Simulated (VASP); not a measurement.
The system is CuF2.

```
Cu F
1.0
     2.93669    0.00000    0.00000
    -1.46835    2.54325    0.00000
     0.00000    0.00000    4.73749
Cu F
1 2
Direct
  0.00000 0.00000 0.00000
  0.33333 0.66667 0.25200
  0.66667 0.33333 0.74800
```

The cell comes from a database or a generator and needn't be the stable form of this composition.

- Program: VASP 6.6.1
- Task: relaxation of cell and atoms
- Functional: PBE
- Potentials or basis: VASP PAW PBE potentials, release 64 (Cu_pv, F)
- Cutoff: 900 eV
- k mesh: 10 × 10 × 6
- Occupations: fermi-dirac, width 0.05 eV
- Spin: no spin polarisation

At the start: pressure 1.7 GPa; volume 11.79 Å³/atom.

Task: How do energy, volume and symmetry change on relaxing?

Result: Over 18 steps the energy falls by 134.3 meV/atom and the volume is 14.11 Å³/atom (+19.7 %); space group P-3m1 (No. 164, to 0.05 Å).

Step by step:
| step | energy change (eV) | largest force (eV/Å) | pressure (GPa) | volume (Å³) |
| --- | --- | --- | --- | --- |
| 1 | 0.0000 | 0.8869 | 1.70 | 35.38 |
| 2 | -0.1569 | 0.7289 | 2.02 | 36.00 |
| 3 | -0.3835 | 0.0692 | 0.78 | 37.57 |
| 4 | -0.3836 | 0.0428 | 0.64 | 37.62 |
| 5 | -0.3861 | 0.0843 | -0.26 | 38.08 |
| 6 | -0.3864 | 0.0919 | -0.18 | 38.16 |
| 7 | -0.3869 | 0.1064 | -0.49 | 38.33 |
| 8 | -0.3884 | 0.0890 | -0.20 | 38.40 |
| 9 | -0.3922 | 0.0350 | 0.31 | 38.64 |
| 10 | -0.3954 | 0.0764 | 1.39 | 39.10 |
| 11 | -0.3962 | 0.0734 | 1.28 | 39.26 |
| 12 | -0.3984 | 0.0637 | 1.09 | 39.72 |
| 13 | -0.4013 | 0.0444 | 0.69 | 40.66 |
| 14 | -0.4029 | 0.0100 | 0.10 | 42.55 |
| 15 | -0.4030 | 0.0144 | 0.26 | 42.30 |
| 16 | -0.4030 | 0.0115 | 0.10 | 42.47 |
| 17 | -0.4030 | 0.0129 | 0.18 | 42.38 |
| 18 | -0.4030 | 0.0033 | 0.04 | 42.34 |

Final structure:
```
CELL_PARAMETERS angstrom
3.19324 0.00000 0.00000
-1.59662 2.76543 0.00000
0.00000 0.00000 4.79508
ATOMIC_POSITIONS crystal
Cu 0.00000 0.00000 0.00000
F 0.33333 0.66667 0.19091
F 0.66667 0.33333 0.80909
```

Caveat: the volume moved by over 15 % at a fixed basis, so the end points are rough; an odd number of electrons without spin polarisation forces a metal; a magnetic or distorted state may lie lower; the run has no spin polarisation.

Timing: the PBE cell relaxation behind this (3 atoms in its input) needed 30 min of wall time on one MPI rank of Intel Xeon Platinum 8375C (Ice Lake). Command: `mpirun -np 1 vasp_std > vasp.out`. The host was shared with other jobs, which can slow a run.
